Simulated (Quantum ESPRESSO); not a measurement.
# AlCl: band structure with AM05

The system is AlCl.

```
Al Cl
1.0
     0.00000    2.84863    2.84863
     2.84863    0.00000    2.84863
     2.84863    2.84863    0.00000
Al Cl
1 1
Direct
  0.50000 0.50000 0.50000
  0.00000 0.00000 0.00000
```

The cell was built by a generator and needn't be a form met in nature.

| Item | Value |
| --- | --- |
| Program | Quantum ESPRESSO 7.5 |
| Task | band structure |
| Functional | AM05 |
| Potentials or basis | SG15 PBE 1.2 |
| Cutoff | 1020 eV |
| Density cutoff | 4082 eV |
| k mesh | 8 × 8 × 8 |
| Occupations | fermi-dirac, width 0.05 eV |
| Spin | no spin polarisation |
| Mixing beta | 0.5 |
| Most SCF iterations | 120 |
| SCF threshold | 4e-10 Ry |

| Quantity | Value |
| --- | --- |
| Pressure | 4.3 GPa |
| Band gap along the path | 0.14 eV, direct |

Levels at the corners of the path, in eV from the valence-band top:
```tsv
point	band 5	band 6	band 7	band 8	band 9	band 10	band 11	band 12	band 13	band 14
Γ	-17.44	-4.85	-4.85	-4.85	-4.20	5.21	5.21	5.21	5.33	5.33
X	-16.93	-7.04	-5.69	-5.69	-3.48	2.35	3.92	4.98	4.98	9.02
W	-16.92	-6.45	-6.45	-6.35	-1.69	2.20	3.25	3.25	7.29	7.29
K	-16.93	-6.74	-6.72	-5.47	-2.16	2.25	3.58	3.65	5.23	9.96
Γ	-17.44	-4.85	-4.85	-4.85	-4.20	5.21	5.21	5.21	5.33	5.33
L	-17.04	-7.91	-5.02	-5.02	-0.18	0.45	2.24	2.24	7.08	10.08
U	-16.93	-6.74	-6.72	-5.47	-2.16	2.25	3.58	3.65	5.23	9.96
W	-16.92	-6.45	-6.45	-6.35	-1.69	2.20	3.25	3.25	7.29	7.29
L	-17.04	-7.91	-5.02	-5.02	-0.18	0.45	2.24	2.24	7.08	10.08
K	-16.93	-6.74	-6.72	-5.47	-2.16	2.25	3.58	3.65	5.23	9.96
U	-16.93	-6.74	-6.72	-5.47	-2.16	2.25	3.58	3.65	5.23	9.96
X	-16.93	-7.04	-5.69	-5.69	-3.48	2.35	3.92	4.98	4.98	9.02
```

Wall time 54 s on 1 thread of Arm Neoverse V2, on a shared host, peak memory 0.1 GiB.

Caveat: the potentials were made for another functional, which shifts forces and pressure; this potential file gives levels or pressures that part from those of other sets.
